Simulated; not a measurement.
## Structure relaxation of IrPb3

Method: DFT PBE, scalar-relativistic, plane waves, PAW. Cutoff 420 eV, Γ-centred k mesh, Gaussian smearing, no spin polarisation in the final step.

The start puts IrPb3 on the AlF3 structure type (R-3c, No. 167), with Ir in place of Al, Pb in place of F, at a guessed volume.

```xyz
8
Lattice="3.4126 1.9702 5.7429 -3.4126 1.9702 5.7429 0.0000 -3.9405 5.7429" Properties=species:S:1:pos:R:3 pbc="T T T"
Ir    0.0000    0.0000    8.6144
Ir    0.0000    0.0000    0.0000
Pb   -0.4948   -1.9702    7.1787
Pb    1.9537    0.5566    7.1787
Pb   -1.4589    1.4136    7.1787
Pb    0.4948    1.9702   10.0501
Pb   -1.9537   -0.5566   10.0501
Pb    1.4589   -1.4136   10.0501
```

Cell and atoms relax at zero pressure; the relaxation can't lower the symmetry of the start. After a coarse first stage the cell is made exact in the group found at 0.06 Å.

The zero of energy is the elements' standard structures at the same level; no fitted shifts are applied.

Task: What does it relax into?

Result: It keeps R-3c (No. 167), but not the shape of the type it started on. Conventional cell: a = 6.401 Å, c = 19.462 Å. Ir has 6 Pb at 2.74 Å; Pb has 2 Ir at 2.74 Å.

```cif
data_structure
_symmetry_space_group_name_H-M 'R-3c:H'
_symmetry_Int_Tables_number 167
_cell_length_a 6.4005
_cell_length_b 6.4005
_cell_length_c 19.4618
_cell_angle_alpha 90.000
_cell_angle_beta 90.000
_cell_angle_gamma 120.000
_cell_volume 690.47
loop_
_atom_site_label
_atom_site_type_symbol
_atom_site_symmetry_multiplicity
_atom_site_Wyckoff_symbol
_atom_site_fract_x
_atom_site_fract_y
_atom_site_fract_z
_atom_site_occupancy
Ir1 Ir 6 b 0.66667 0.33333 0.33333 1
Pb1 Pb 18 e 0.30951 0.00000 0.25000 1
```

Task: What are its volume, energy, density and gap?

Result: The volume per atom is 28.77 Å³. The density is 11.74 g/cm³ and the energy over the elements is 0.21 eV/atom. The gap on the 6×6×6 mesh is 0 eV (a metal).

The final run used a 6×6×6 mesh on its 8-atom cell and 0.10 eV smearing. For metals, differences of a few meV/atom aren't resolved. Spin–orbit coupling is left out. A structure relaxed within its symmetry needn't be a true minimum.

Cost: 3 runs of about 2.3 core-minutes in all, on Intel Xeon 6975P-C (Granite Rapids) (shared hosts).